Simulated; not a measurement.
## Trial structures of BiSb₂O₂: starts and ends

These are results of DFT PBE, scalar-relativistic, plane waves, PAW, not measurements. All cells share a 420 eV cutoff and Γ-centred k meshes spaced at most about 0.3 Å⁻¹ (about 0.25 or finer for metals, 2π included). No spin polarisation in the final relaxations.

Each guess was relaxed in cell and atoms at zero pressure, within the symmetry of its start. All energies are static (0 K, no zero-point motion). Coordination counts O atoms around Bi and Sb (those within 1.25 times the shortest such distance or 1.15 times the sum of covalent radii, 1.27 where that leaves under three; the shortest distance is added where it exceeds 1.18 times the sum of covalent radii; a slash parts the counts of unlike sites).

```csv
guess,made from,start group,V start (Å³/atom),end group,V end (Å³/atom),coordination at the end,gap on mesh (eV),E over the lowest end (meV/atom)
1,random cell,P4/mmm,22.1,P4/mmm,31.1,"Bi 4, Sb 4 from 3.8 Å",0,784
2,random cell,P4/mmm,25.9,P4/mmm,22.5,"Bi 8 from 3.6 Å, Sb 2/8 from 3.2 Å",0,765
3,PrAs2Pd2 type,I4/mmm,19.7,I4/mmm,22.5,"Bi 2 from 2.5 Å, Sb 4",0,342
4,Tm2SO2 type,P-3m1,19.3,P-3m1,21.0,"Bi 6 from 4.0 Å, Sb 4",0,105
5,random cell,P6/mmm,23.7,?,?,?,?,?
6,TmFe2Ge2 type,I4/mmm,20.9,I4/mmm,20.4,"Bi 8 from 4.0 Å, Sb 4",0,0
```

Guess 5 as it starts:

Space group P6/mmm (No. 191). a = 4.748 Å, b = 4.748 Å, c = 6.057 Å, α = 90.00°, β = 90.00°, γ = 120.00°
```
atom  site  symmetry       x       y       z
  Sb    2c      -6m2  0.3333  0.6667  0.0000
  Bi    1a     6/mmm  0.0000  0.0000  0.0000
   O    2e       6mm  0.0000  0.0000  0.2618
```

Problem. Predict the end of this guess and its energy over the lowest end.

Solution. It ends in space group P6/mmm (No. 191), with a = 5.620 Å, c = 5.859 Å, 32.1 Å³/atom and no gap. It lies 1.00 eV/atom over the lowest end, above guess 1 and so the highest of the set. The shortest distance is 1.33 Å (O–O) in this end and 2.28 Å (Sb–O) in the lowest (guess 6). This end holds O–O pairs (shortest 1.33 Å, as in superoxide); in the lowest (guess 6) the shortest O–O distance is 2.69 Å.

```xyz
5
Lattice="5.6199 0.0000 0.0000 -2.8100 4.8670 0.0000 0.0000 0.0000 5.8589" Properties=species:S:1:pos:R:3 pbc="T T T"
Sb    0.0000    3.2447    0.0000
Sb    2.8100    1.6223    0.0000
Bi    0.0000    0.0000    0.0000
O     0.0000    0.0000    2.2647
O     0.0000    0.0000    3.5942
```

Energies over the elements count from the elements' standard structures at the same level (O₂ as a molecule), with no fitted energy shifts.

Problem. Is the lowest end bound against the elements?

Solution. Yes: its formation energy is −0.57 eV/atom. It lies below the elements, which doesn't yet make it stable against other compounds or structures.

No dispersion correction is applied, so the spacing and binding between layers, chains or molecules are poorly described (P4/mmm at 31.1 Å³/atom), and this can change margins and order among such cells. Spin–orbit coupling, which can matter for Bi and Sb, is left out. In I4/mmm at 20.4 Å³/atom, P-3m1, I4/mmm at 22.5 Å³/atom, P4/mmm at 22.5 Å³/atom, P4/mmm at 31.1 Å³/atom and others an odd number of electrons in the primitive cell allows no gap without spin; a larger cell or a magnetic state could open one. A magnetic state wasn't ruled out in cells without spin, among them I4/mmm at 22.5 Å³/atom, P4/mmm at 31.1 Å³/atom, P6/mmm. Cells relaxed within their symmetry can be saddle points. A lower structure may well exist outside this small set. Some candidate types were left out of the draw beforehand, so a known form may be missing.

Cost: 6 of the runs behind this (PBE cell relaxation; inputs of 5 atoms) took 3.1 to 12 min of wall time each (median 6.5 min), on one thread of Intel Xeon at 2.5 GHz (Skylake/Cascade Lake). Launch command: `dft run input.yaml --threads 1 --pin off --max-ram 2560MiB --backend cpu --events-out ev --progress --plain --runs-dir out`. The hosts were shared, and the program was a development build.
